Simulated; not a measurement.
Input

```yaml
crystal:
  lattice:
    - [0.0, 1.982522974, 1.982522974]
    - [1.982522974, 0.0, 1.982522974]
    - [1.982522974, 1.982522974, 0.0]
  atoms:
    - { symbol: Pd, position: [0.0, 0.0, 0.0], spin: 0.436 }
hamiltonian:
  xc: r2scan
  pseudopotentials:
    kind: paw
    paw:
      Pd: "pseudopotentials/Pd.paw"
basis:
  ecutwfc: 500
  fft_grid_basis: typed
kpoints:
  mp_grid: { grid: [23, 23, 23], shift: [0, 0, 0] }
magnetization:
  spin_polarized: true
scf:
  occupations: { method: fermi_dirac, width: 0.05 }
output:
  stress: true
```

and its output:

```
Engine: dft, x86_64-unknown-linux-gnu
Pseudopotentials: kind: paw
Pseudopotential: Pd, paw, valence charge 18, recommended cutoff 500 eV (meta_gga) 
Functional definition: r2SCAN
  parameter k0 = 0.174
  parameter k1 = 0.065
  parameter a1 = 4.9479
  exchange = r2scan_x(k0 = k0, k1 = k1, a1 = a1)
  correlation = r2scan_c
Crystal: 1 atoms, lattice volume = 15.584 Å³
Basis set: ecut = 500 eV, 411 PW (Γ), exchange–correlation on 96×96×96 points (64 copies of the dense FFT grid, shifted against one another)
Bands: 14, of which v1, the nominal top of the filled ones, is band 9 counted from 1 (8 counted from 0)
Symmetry: 48 space group operations
Space group: Fm-3m (ITA 225), of the structure as read, at distance tolerance 2.5e-5 Å
Magnetic group: BNS 225.116 (UNI 1618), of the structure as read, at distance tolerance 2.5e-5 Å
k-points: 364 of 12167
Non-local potential: Pd, projectors of the file, l = 0: 2, l = 1: 2, l = 2: 2, l = 3: 1
PAW form: soft (Blöchl's): semilocal exchange-correlation on the pseudo side does not see the compensation charge
PAW frozen core: Pd, regenerated for the run's functional (the file was generated under x = pbe(κ = 0.804, μ = 0.2195149727645171), c = pbe(β = 0.06672455060314922))
PAW one-centre angular grid: Pd, 590 points (default); XC on 160 Gauss nodes
Initial density: superposition of atomic densities (chi_scale 0.1, normalization cell)
Starting moments: Σ|m| = 0.436 μB on 1 of 1 site
Initial wavefunctions: pseudopotential atomic-orbital guess
Functional: x = r2scan, c = r2scan; τ floored in thin density (d = 2e-4 eV/Å³)
SCF iter   1: F=—  HF=-6986.352871 eV  |F-HF|=—  |Δ(HF+E_count)|=         —  Δρ=6.60e-2 (↑6.60e-2 ↓6.34e-2)  dr2=2.67e0  dr2_τ=1.38e-2  dr2_m=5.27e-3  M=0.376 μB ∫|m|=0.391 μB  β_m=0.30  ethr=3.10e-3  ⟨swp⟩=5.8  Hψ=56602  notcnv=0
SCF iter   2: F=—  HF=-6985.868964 eV  |F-HF|=—  |Δ(HF+E_count)|=   4.84e-1  Δρ=3.78e-2 (↑3.63e-2 ↓3.78e-2)  dr2=8.84e-1  dr2_τ=9.98e-3  dr2_m=2.97e-3  M=0.381 μB ∫|m|=0.404 μB  β_m=0.30  ethr=3.10e-3  ⟨swp⟩=2.7  Hψ=21144  notcnv=0  defer=392  κ⁻¹=1.0e0(r=1)
spin-set hold released at iteration 2 (site moments show no strong build): the magnetisation degrees of freedom join the quasi-Newton model from the next iteration; the mixer history was kept
SCF iter   3: F=—  HF=-6985.702374 eV  |F-HF|=—  |Δ(HF+E_count)|=   1.67e-1  Δρ=1.32e-2 (↑8.95e-3 ↓1.32e-2)  dr2=3.42e-2  dr2_τ=4.48e-3  dr2_m=1.90e-3  M=0.392 μB ∫|m|=0.417 μB  β_m=1.20  ethr=3.10e-3  ⟨swp⟩=2.1  Hψ=16652  notcnv=0  defer=392  κ⁻¹=1.4e-2(r=2)
SCF iter   4: F=—  HF=-6985.733206 eV  |F-HF|=—  |Δ(HF+E_count)|=   3.08e-2  Δρ=5.58e-3 (↑5.36e-3 ↓5.58e-3)  dr2=6.91e-3  dr2_τ=2.63e-4  dr2_m=5.50e-4  M=0.407 μB ∫|m|=0.447 μB  β_m=1.20  ethr=1.90e-4  ⟨swp⟩=2.3  Hψ=20272  notcnv=0  defer=432  κ⁻¹=2.4e-3(r=3)
SCF iter   5: F=—  HF=-6985.740058 eV  |F-HF|=—  |Δ(HF+E_count)|=   6.85e-3  Δρ=1.80e-3 (↑1.41e-3 ↓1.80e-3)  dr2=3.82e-4  dr2_τ=2.60e-5  dr2_m=1.16e-4  M=0.417 μB ∫|m|=0.466 μB  β_m=1.20  ethr=3.84e-5  ⟨swp⟩=2.6  Hψ=18442  notcnv=0  defer=432  κ⁻¹=1.3e-3(r=4)
SCF iter   6: F=—  HF=-6985.742001 eV  |F-HF|=—  |Δ(HF+E_count)|=   1.94e-3  Δρ=7.10e-4 (↑6.91e-4 ↓7.10e-4)  dr2=5.62e-5  dr2_τ=7.63e-6  dr2_m=1.65e-5  M=0.417 μB ∫|m|=0.466 μB  β_m=1.20  ethr=2.12e-6  ⟨swp⟩=2.2  Hψ=16197  notcnv=0  defer=432  κ⁻¹=6.0e-5(r=5)
SCF iter   7: F=—  HF=-6985.742713 eV  |F-HF|=—  |Δ(HF+E_count)|=   7.12e-4  Δρ=3.24e-4 (↑3.24e-4 ↓3.16e-4)  dr2=1.20e-5  dr2_τ=1.32e-6  dr2_m=1.49e-6  M=0.417 μB ∫|m|=0.465 μB  β_m=1.20  ethr=3.12e-7  ⟨swp⟩=2.0  Hψ=16432  notcnv=0  defer=432  κ⁻¹=3.3e-6(r=6)
SCF iter   8: F=—  HF=-6985.742820 eV  |F-HF|=—  |Δ(HF+E_count)|=   1.07e-4  Δρ=1.05e-4 (↑1.04e-4 ↓1.05e-4)  dr2=1.50e-6  dr2_τ=1.53e-7  dr2_m=1.96e-8  M=0.418 μB ∫|m|=0.466 μB  β_m=1.20  ethr=6.68e-8  ⟨swp⟩=2.0  Hψ=16440  notcnv=0  defer=432  κ⁻¹=1.1e-6(r=7)
SCF iter   9: F=—  HF=-6985.742832 eV  |F-HF|=—  |Δ(HF+E_count)|=   1.23e-5  Δρ=2.21e-5 (↑2.21e-5 ↓1.52e-5)  dr2=5.03e-8  dr2_τ=3.18e-9  dr2_m=6.67e-9  M=0.418 μB ∫|m|=0.467 μB  β_m=1.20  ethr=5.56e-10  ⟨swp⟩=2.7  Hψ=37359  notcnv=0  κ⁻¹=7.6e-8(r=8)
SCF iter  10: F=—  HF=-6985.742833 eV  |F-HF|=—  |Δ(HF+E_count)|=   5.87e-7  Δρ=1.04e-5 (↑1.04e-5 ↓1.04e-5)  dr2=1.78e-8  dr2_τ=1.01e-9  dr2_m=2.28e-10  M=0.418 μB ∫|m|=0.467 μB  β_m=1.20  ethr=2.80e-10  ⟨swp⟩=3.7  Hψ=27257  notcnv=0  κ⁻¹=1.5e-8(r=8)
SCF iter  11: F=-6985.742833 eV  HF=-6985.742833 eV  |F-HF|=4.24e-8  |Δ(HF+E_count)|=   2.74e-7  Δρ=4.73e-6 (↑3.84e-6 ↓4.73e-6)  dr2=3.11e-9  dr2_τ=2.27e-10  dr2_m=3.22e-10  M=0.418 μB ∫|m|=0.467 μB  ethr=9.90e-11  ⟨swp⟩=3.3  Hψ=26688  notcnv=0
SCF 1 converged in 11 iterations: F = -6985.742833 eV  dr2 = 3.11e-9
this state was not tested for a lower state beside it, because the mixer in use, unlike msr1, does not test its closes by its own steps (another_mixer; see scf.mixing.algorithm and scf.lower_state_search)
SCF converged after 11 iterations
Magnetization: 0.4180 μB (9.2090 up, 8.7910 down)
Absolute magnetization: 0.4666 μB (∫|ρ↑−ρ↓|, with the PAW one-centre terms)
Spin contamination: 0.0028 ħ² per cell (⟨S²⟩ above its minimum at these occupations)
Per-site moments (μB) at R_I (Å): [(0.440308800817469, 1.1565307369881555)]
Free energy (F): -6985.742833 eV
Harris-Foulkes:  -6985.742833 eV  (|F-HF|=4.24e-8)
Internal energy: -6985.730755 eV  (E = F + TS)
E sigma→0 (E₀):  -6985.736794 eV
Entropy (-TS):   -0.012078 eV (-12.078 meV/atom)
Fermi energy:    18.271058 eV
--- Per-component energies (eV) ---
  E_band       = -176.483965
  E_kinetic    = 514.306151
  E_local      = -1830.027124  (includes V_loc(G=0)·N_el)
  E_nonlocal   = 217.857596
  E_hartree    = 741.899976
  E_xc         = -159.800464
  E_vxc        = -231.706895  (∫ρ·V_xc dr)
  E_paw        = -3772.117942  (= ΣΔE_a)
  E_vpaw       = -347.757215  (= ΣTr[D̂ρ^β])
  E_aug_tail   = 0.000108  (compensation charges beyond the density's cutoff)
  E_vtau       = 17.041029  (kinetic-family band-sum trace: ∫τ·v_τ [+ j·A + Jᵃ·Aᵃ] dr)
  E_ewald      = -2697.396970
  E_core_change = -0.452087  (= ΣΔE_core)
  E_smearing   = -0.012078  (= −TS)
  E_closure    = 0.000000  (closes the sum)
  Σ components = -6985.742833   (vs F -6985.742833, Δ=0.00e0)
--- Stress (GPa, compression-positive) ---
       -6.565262       0.000000       0.000000
        0.000000      -6.565262      -0.000000
        0.000000      -0.000000      -6.565262
  P = ⅓ Tr σ = -6.5653 GPa (-65.653 kbar)
```

Run time: the r2SCAN equation of state behind this took 31 s on one thread (processor not recorded). The program was a development build.
